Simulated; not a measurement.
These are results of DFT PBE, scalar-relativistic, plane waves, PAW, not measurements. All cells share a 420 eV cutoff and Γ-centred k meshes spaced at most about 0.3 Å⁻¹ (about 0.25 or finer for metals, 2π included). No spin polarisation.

These are static total energies at zero pressure.

Two relaxed structures of Cd₃Hg₂O₅:

A.

```xyz
10
Lattice="1.7045 0.9841 14.0029 -1.7045 0.9841 14.0029 0.0000 -1.9682 14.0029" Properties=species:S:1:pos:R:3 pbc="T T T"
Cd    0.0000    0.0000   16.7267
Cd    0.0000    0.0000    0.0000
Cd    0.0000    0.0000   25.2820
Hg    0.0000    0.0000    8.4607
Hg    0.0000    0.0000   33.5480
O     0.0000    0.0000   29.3650
O     0.0000    0.0000   12.6437
O     0.0000    0.0000   37.9593
O     0.0000    0.0000   21.0044
O     0.0000    0.0000    4.0494
```

B.

```xyz
10
Lattice="2.9974 -1.7322 0.0000 2.9974 1.7322 0.0000 -2.1261 0.0000 14.6397" Properties=species:S:1:pos:R:3 pbc="T T T"
Cd    2.9317    0.6706   10.0022
Cd    1.9344   -1.0572    7.3198
Cd    0.9370    0.6706    4.6375
Hg    2.4333    1.5261    1.6321
Hg    1.4354    1.5261   13.0076
O     0.9443    0.6799    8.6587
O     2.9244    0.6799    5.9810
O     1.9628   -1.1020    3.4139
O     2.9974    0.4529    0.0000
O     1.9059   -1.1020   11.2258
```

Task: Which form is favoured at zero pressure, and by what margin per atom?

Result: B is lower, by 71 meV/atom. A has Cd and Hg ordered on rock salt sites, space group R-3m (No. 166), 14.1 Å³/atom and no gap on its mesh; B has space group C2 (No. 5), 15.2 Å³/atom and a gap of 0.29 eV. Counting O atoms around Cd and Hg (those within 1.25 times the shortest such distance or 1.15 times the sum of covalent radii, 1.27 where that leaves under three; the shortest distance is added where it exceeds 1.18 times the sum of covalent radii), A has Cd 6, Hg 6 from 2.5 Å and B has Cd 6, Hg 2. The lower one is the more open, so pressure narrows the difference. In A, Cd on a site of symmetry 3m is surrounded by 6 O at 2.37–2.40 Å; Hg has 6 O at 2.45–2.47 Å; O on a site of symmetry 3m is surrounded by 6 Cd at 2.39–2.40 Å; 3 more sites not described. In B, around Cd on a site of symmetry 1 lie 6 O at 2.32–2.42 Å; Hg is surrounded by 2 O at 2.02–2.03 Å; around O on a site of symmetry 1 lie 6 Cd at 2.40–2.42 Å; 3 more sites not described. Both come from invented guesses. The lowest form computed isn't among them: it has space group C2/m (No. 12), 16.3 Å³/atom and lies 37 meV/atom below the best shown.

Spin–orbit coupling, which can matter for Hg, is left out. Kohn–Sham gaps at this level usually fall short of measured ones. The missing spin–orbit coupling can work the other way here. Cells relaxed within their symmetry can be saddle points. Some structure types and database cells were kept out of the candidates from the start, so a known form may be missing.
